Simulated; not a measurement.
# CsCl-type ScAs

Level of theory: DFT, PBE, scalar-relativistic, no spin polarisation; plane waves to 420 eV with PAW datasets, 10×10×10 k-mesh, Gaussian smearing of 0.05 eV; PAW files: the program's generated set soft_2.

```cif
data_structure
_symmetry_space_group_name_H-M 'Pm-3m'
_symmetry_Int_Tables_number 221
_cell_length_a 3.3903
_cell_length_b 3.3903
_cell_length_c 3.3903
_cell_angle_alpha 90.000
_cell_angle_beta 90.000
_cell_angle_gamma 90.000
_cell_volume 38.97
loop_
_atom_site_label
_atom_site_type_symbol
_atom_site_symmetry_multiplicity
_atom_site_Wyckoff_symbol
_atom_site_fract_x
_atom_site_fract_y
_atom_site_fract_z
_atom_site_occupancy
Sc1 Sc 1 a 0.00000 0.00000 0.00000 1
As1 As 1 b 0.50000 0.50000 0.50000 1
```

The start was a prototype's sites filled with these elements. The Crystallography Open Database lists the compound in space group Fm-3m (rock salt), so this is a trial structure.

The cell above was scaled in volume, its shape and atoms being fixed by the lattice's symmetry. Energies are counted from the cell above.

Cell and atoms are those of this level's equilibrium.

| V (Å³/atom) | ΔE (meV/atom) | P (GPa) |
| --- | --- | --- |
| 18.41 | 17.1 | 5.4 |
| 18.70 | 8.7 | 3.8 |
| 19.09 | 2.0 | 1.7 |
| 19.48 | 0.0 | -0.1 |
| 19.87 | 2.2 | -1.7 |
| 20.26 | 8.1 | -3.2 |
| 20.85 | 23.2 | -5.1 |
| 21.43 | 44.9 | -6.7 |

**Question.** What do the points give for the equilibrium volume, the bulk modulus and its pressure derivative (third-order Birch–Murnaghan)?

**Answer.** V0 = 19.47 Å³/atom, B0 = 86 GPa, B0′ = 4.2.

B0·V0 = 86.2 GPa × 19.47 Å³ = 10.47 eV/atom sets the scale: near the minimum ΔE ≈ ½ B0 V0 x², with x = V/V0 − 1, and a pressure of 0.9 GPa squeezes the volume by about 1 %. At the ends of the curve: x = −5.4 % predicts 15.5 meV/atom and the run gives 17.1; x = +10.1 % predicts 53.1 meV/atom and the run gives 44.9. Compression costs more and expansion less than the parabola says, since the crystal stiffens as it shrinks; B0′ measures that. The run is a metal.

Cost: 8 of the runs behind this (PBE single point; inputs of 2 atoms) took 0.93 to 7.1 s of wall time each (median 1 s), on 2 threads of Arm Neoverse V2. Launch command: `dft run input.yaml --threads 2 --pin off --max-ram 2662MiB --backend cpu --events-out ev --progress --plain --runs-dir out`. The hosts were shared, and the program was a development build.
